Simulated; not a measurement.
SrTe (WC-type structure)

Computed with an electronic-structure code (plane waves, PAW, 420 eV cutoff): PBE, scalar-relativistic, no spin polarisation, Γ-centred 10×10×8 mesh, 0.05 eV Gaussian smearing; PAW files: the program's generated set soft_2.

Space group P-6m2 (No. 187). a = 4.591 Å, b = 4.591 Å, c = 4.220 Å, α = 90.00°, β = 90.00°, γ = 120.00°
```csv
atom,site,symmetry,x,y,z
Sr,1a,-6m2,0.0000,0.0000,0.0000
Te,1f,-6m2,0.6667,0.3333,0.5000
```

This is a trial structure: the heavier alkaline earths' oxides and chalcogenides take the rock-salt structure.

The cell above was scaled in volume, and shape and atoms were relaxed at each volume within its symmetry. Energies are counted from the cell above.

The cell is relaxed to zero pressure at this level.

| V (Å³/atom) | ΔE (meV/atom) | P (GPa) | gap on the mesh (eV) |
| --- | --- | --- | --- |
| 36.39 | 12.0 | 1.9 | 1.79 |
| 36.97 | 6.2 | 1.3 | 1.82 |
| 37.74 | ? | ? | ? |
| 38.51 | 0.0 | 0.0 | 1.86 |
| 39.28 | 1.5 | -0.6 | 1.86 |
| 40.05 | 5.6 | -1.1 | 1.87 |
| 41.20 | 16.1 | -1.8 | 1.85 |
| 42.36 | 31.3 | -2.4 | 1.80 |

Q: Fill in the withheld row.

A: ΔE (meV/atom): 1.5, P (GPa): 0.6, gap on the mesh (eV): 1.84.

Q: What do the points give for the equilibrium volume, the bulk modulus and its pressure derivative (third-order Birch–Murnaghan)?

A: V0 = 38.49 Å³/atom, B0 = 30 GPa, B0′ = 4.2.

B0·V0 = 30.5 GPa × 38.49 Å³ = 7.32 eV/atom sets the scale: near the minimum ΔE ≈ ½ B0 V0 x², with x = V/V0 − 1, and a pressure of 0.3 GPa squeezes the volume by about 1 %. At the ends of the curve: x = −5.5 % predicts 10.9 meV/atom and the run gives 12.0; x = +10.0 % predicts 36.9 meV/atom and the run gives 31.3. Compression costs more and expansion less than the parabola says, since the crystal stiffens as it shrinks; B0′ measures that.

Kohn–Sham gaps of semilocal functionals lie under measured ones, often by a third or more. For elements this heavy, spin–orbit coupling would shift levels and gaps; it isn't included here.

Wall times with 2 atoms in the input, where recorded: PBE fixed-volume relaxation (7 runs), 9.6 to 15 s each; PBE single point, 28 s. They ran on 2 threads of Arm Neoverse V2. Launch command: `dft run input.yaml --threads 2 --pin off --max-ram 2662MiB --backend cpu --events-out ev --progress --plain --runs-dir out`. The times give a sense of scale, and aren't a controlled comparison. The hosts were shared, so the times are rough. The program was a development build.
